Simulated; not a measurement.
# Mo2Se4 sheet: single point, part 4 of 4

Aim: for Mo2Se4 sheet, 6 runs in a chain (single point).

DFT LDA, spin-orbit coupling, plane waves, PAW.

### Step 6. Single point

Contents of input.yaml:

```yaml
crystal:
  lattice:
    - [3.29, 0.0, 0.0]
    - [-1.645, 2.849224, 0.0]
    - [0.0, 0.0, 26.0083336]
  atoms:
    - { symbol: Se, position: [0.666667, 0.333333, 0.3075937168] }
    - { symbol: Mo, position: [0.333333, 0.666667, 0.3718567959] }
    - { symbol: Se, position: [0.666667, 0.333333, 0.4361069792] }
    - { symbol: Se, position: [0.333333, 0.666667, 0.5638930208] }
    - { symbol: Mo, position: [0.666667, 0.333333, 0.6281432041] }
    - { symbol: Se, position: [0.333333, 0.666667, 0.6924062832] }
scf:
  occupations: { method: fixed }
  n_extra_bands: 6
output: {}
kpoints:
  mp_grid: { grid: [12, 12, 1] }
efield:
  axis: 3
  dipole_correction: true
hamiltonian:
  xc: lda
  pseudopotentials: { kind: paw_fr }
magnetization:
  noncollinear: true
  spin_orbit: true
```

Started as:

```bash
$ dft run input.yaml --threads 2 --pin off --max-ram 6144MiB --backend cpu --events-out ev --progress --plain --runs-dir out
```

What it wrote, shortened:

```text
Warning: the atoms were moved onto the symmetric positions of the space group found under crystal.symmetry.tolerance 1.0e-5 (fractional; no operation is sought that the atoms, as they stand in a round, miss by more than twice it, and no atom is moved by as much as it), and the run uses [...]
Warning: RAYON_NUM_THREADS=2 ignored (pool sized by the plan → 2); use --threads N
scf.n_extra_bands = 6 over 92 filled bands (N_el = 92.0): the run solves 98 bands
[...]
Pseudopotentials: kind: paw_fr
Pseudopotential: Se, paw_fr, valence charge 16, recommended cutoff 420 eV (normal), Se.paw#standard-fr
[...]
  site 2: m = (+0.0000, +0.0000, +0.0000) μB, |m| = 0.0000 μB  (R = 1.04 Å)
  site 3: m = (+0.0000, +0.0000, +0.0000) μB, |m| = 0.0000 μB  (R = 1.04 Å)
  site 4: m = (+0.0000, +0.0000, +0.0000) μB, |m| = 0.0000 μB  (R = 1.04 Å)
  site 5: m = (+0.0000, +0.0000, +0.0000) μB, |m| = 0.0000 μB  (R = 1.04 Å)
Free energy (F): -31225.792649 eV
[...]
E sigma→0 (E₀):  -31225.792649 eV
Fermi energy:    3.150041 eV
Dipole field:    D = 0.000001 V/Å  (p = 0.000001 e·Å, saw-weighted, corrected)
Work function:   Φ+ = 5.4460 eV   Φ− = 5.4460 eV
Levels:          The Fermi level and band energies are counted from a zero that moves with the ramp; work functions are not
[...]
--- Band table (eV; the first three rows and the last of 19) ---
[...]
```

Run time: 50 s. Hardware: 2 threads of Intel Xeon 6975P-C (Granite Rapids), shared host; peak memory 1.7 GiB.

### Step 7. Single point

Contents of input.yaml:

```yaml
crystal:
  lattice:
    - [3.2571, 0.0, 0.0]
    - [-1.62855, 2.820732, 0.0]
    - [0.0, 0.0, 25.8]
  atoms:
    - { symbol: Se, position: [0.666667, 0.333333, 0.310708] }
    - { symbol: Mo, position: [0.333333, 0.666667, 0.375944] }
    - { symbol: Se, position: [0.666667, 0.333333, 0.44117] }
    - { symbol: Se, position: [0.333333, 0.666667, 0.55883] }
    - { symbol: Mo, position: [0.666667, 0.333333, 0.624056] }
    - { symbol: Se, position: [0.333333, 0.666667, 0.689292] }
scf:
  occupations: { method: fixed }
  n_extra_bands: 6
output: {}
kpoints:
  mp_grid: { grid: [12, 12, 1] }
efield:
  axis: 3
  dipole_correction: true
hamiltonian:
  xc: lda
  pseudopotentials: { kind: paw_fr }
magnetization:
  noncollinear: true
  spin_orbit: true
```

Started as:

```bash
$ dft run input.yaml --threads 2 --pin off --max-ram 6144MiB --backend cpu --events-out ev --progress --plain --runs-dir out
```

What it wrote, shortened:

```text
[...]
SCF converged after 13 iterations
Stability not checked: this state was not tested for a lower state beside it, because the mixer in use, unlike msr1, does not test its closes by its own steps (another_mixer; see scf.mixing.algorithm and scf.lower_state_search)
Magnetization: |M| = 0.0000 μB,  M = (+0.0000, +0.0000, +0.0000) μB
Absolute magnetization: 0.0000 μB (∫|m|)
[...]
  site 5: m = (+0.0000, +0.0000, +0.0000) μB, |m| = 0.0000 μB  (R = 1.04 Å)
Free energy (F): -31225.837155 eV
[...]
E sigma→0 (E₀):  -31225.837155 eV
Fermi energy:    3.505542 eV
Dipole field:    D = -0.000004 V/Å  (p = -0.000006 e·Å, saw-weighted, corrected)
Work function:   Φ+ = 5.3218 eV   Φ− = 5.3217 eV
Levels:          The Fermi level and band energies are counted from a zero that moves with the ramp; work functions are not
[...]
--- Band table (eV; the first three rows and the last of 19) ---
[...]
```

Run time: 49 s. Hardware: 2 threads of Intel Xeon 6975P-C (Granite Rapids), shared host; peak memory 1.7 GiB.

### Step 8. The runs side by side

This closing draws on all 4 parts.

```
step  energy above the lowest (eV)  gap on the mesh (eV)  time
   2                         0.028                  1.05  56 s
   3                         0.060                  0.74  63 s
   4                         0.034                  0.91  51 s
   5                         0.033                  1.17  60 s
   6                         0.045                  1.27  50 s
   7                         0.000                  1.11  49 s
```

The values hold for the settings typed; their convergence was not tested in this session.

These are semilocal Kohn-Sham gaps, which aren't the measured quantity. Such gaps usually fall short of the measured ones.
